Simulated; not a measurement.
All numbers below come from DFT PBE, scalar-relativistic, plane waves, PAW. Cutoff 420 eV, Γ-centred meshes of about 0.25 Å⁻¹ or finer for metals and 0.3 Å⁻¹ for insulators (2π included), Gaussian smearing. No spin polarisation.

A search for Cd₄SeS₃ relaxed 29 candidates briefly (structure types from databases with the species swapped, cells proposed by chemical analogy and random cells on Wyckoff sites, of up to 16 atoms) and refined the best few, then tested the leader with random kicks.

Energies over the elements count from the elements' standard structures at the same level, with no fitted energy shifts.

Problem. What did the search find?

Solution. Space group P6_3mc (No. 186), hexagonal, a = 8.483 Å, c = 6.911 Å. Around Cd on a site of symmetry m lie 3 S at 2.57 Å and 1 Se at 2.66 Å; Cd on a site of symmetry 3m is surrounded by 3 S at 2.58 Å and 1 Se at 2.68 Å; Se is surrounded by 4 Cd at 2.66–2.68 Å; S has 4 Cd at 2.57–2.58 Å. It came from a cell proposed by chemical analogy (P6_3mc). The next of the refined candidates, in I-42m (No. 121), is level with it within the noise. Its energy over the elements is −0.650 eV/atom, and it has a gap of 0.95 eV on the mesh. Its phonons weren't computed. With its atoms moved at random it came back.

```yaml
crystal:
  lattice:
    - [8.48345, 0.00000, 0.00000]
    - [-4.24172, 7.34688, 0.00000]
    - [0.00000, 0.00000, 6.91051]
  atoms:
    - { symbol: Cd, position: [0.16250, 0.83750, 0.37124] }
    - { symbol: Cd, position: [0.16250, 0.32501, 0.37124] }
    - { symbol: Cd, position: [0.67499, 0.83750, 0.37124] }
    - { symbol: Cd, position: [0.33333, 0.66667, 0.88860] }
    - { symbol: Cd, position: [0.83750, 0.16250, 0.87124] }
    - { symbol: Cd, position: [0.32501, 0.16250, 0.87124] }
    - { symbol: Cd, position: [0.66667, 0.33333, 0.38860] }
    - { symbol: Cd, position: [0.83750, 0.67499, 0.87124] }
    - { symbol: Se, position: [0.33333, 0.66667, 0.50066] }
    - { symbol: Se, position: [0.66667, 0.33333, 0.00066] }
    - { symbol: S, position: [0.16571, 0.83429, 0.99900] }
    - { symbol: S, position: [0.16571, 0.33141, 0.99900] }
    - { symbol: S, position: [0.66859, 0.83429, 0.99900] }
    - { symbol: S, position: [0.83429, 0.16571, 0.49900] }
    - { symbol: S, position: [0.33141, 0.16571, 0.49900] }
    - { symbol: S, position: [0.83429, 0.66859, 0.49900] }
```

It is the lowest that this search found, not a proven ground state; larger cells weren't tried, and a mixture of other phases may lie lower. Kohn–Sham gaps at this level usually fall short of measured ones. The reference forms of S and Se are held partly by dispersion forces, which this level lacks. The runs of the search kept here took about 130 CPU minutes on Intel(R) Xeon(R) 6975P-C (Granite Rapids), a shared host. Some candidate types were left out of the draw beforehand, so a known form may be missing.

The leading structure is an ordered derivative of wurtzite, with Se on a quarter of the anion sites and every Cd bonded to three S and one Se. The mixed anions fit into one tetrahedral network because S and Se have the same valence and differ only modestly in size. Cd–Se bonds of 2.66–2.68 Å beside Cd–S bonds of 2.57–2.58 Å reflect the larger Se atom, and small displacements from the ideal sites take up the mismatch.

The near tie with the I-42m candidate means that no preference for this particular order is established. If that candidate is a zinc-blende derivative, as its symmetry suggests, the tie would fit the weak energetic distinction between the two stackings in cadmium chalcogenides. CdS and CdSe are well known to form disordered solid solutions, so configurational entropy would probably favour a random anion arrangement at growth temperatures. The negative energy over the elements mainly reflects polar Cd–chalcogen bonding and says little about any tendency of S and Se to order.
